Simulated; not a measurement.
**Equation of state of carbon, fcc**

Method: DFT, LDA (PW92), plane waves (420 eV) with PAW, scalar-relativistic. (PAW data from PBE, frozen cores regenerated.)

The cell is scaled uniformly from the relaxed one, with fractional coordinates and shape fixed. Energies are extrapolated to zero smearing, pressures are those at the given smearing. Magnetic state: spin not included.

| V (Å³/atom) | E − E₀ (meV/atom) | P (GPa) |
| --- | --- | --- |
| 6.038 | 64.9 | 28.25 |
| 6.313 | 26.9 | 16.88 |
| 6.587 | 6.3 | 7.59 |
| 6.862 | 0.0 | -0.16 |
| 7.136 | 6.0 | -6.68 |
| 7.411 | 22.2 | -12.14 |
| 7.685 | 47.2 | -16.72 |

Fit a third-order Birch-Murnaghan equation.

V₀ = 6.86 Å³/atom, B₀ = 178 GPa, B₀′ = 3.3.

Cost: 7 timed runs behind this took 0.77 to 1.1 s of wall time each (median 0.81 s), on 2 threads of Arm Neoverse N1. The hosts were shared with other jobs. The program was a development build.
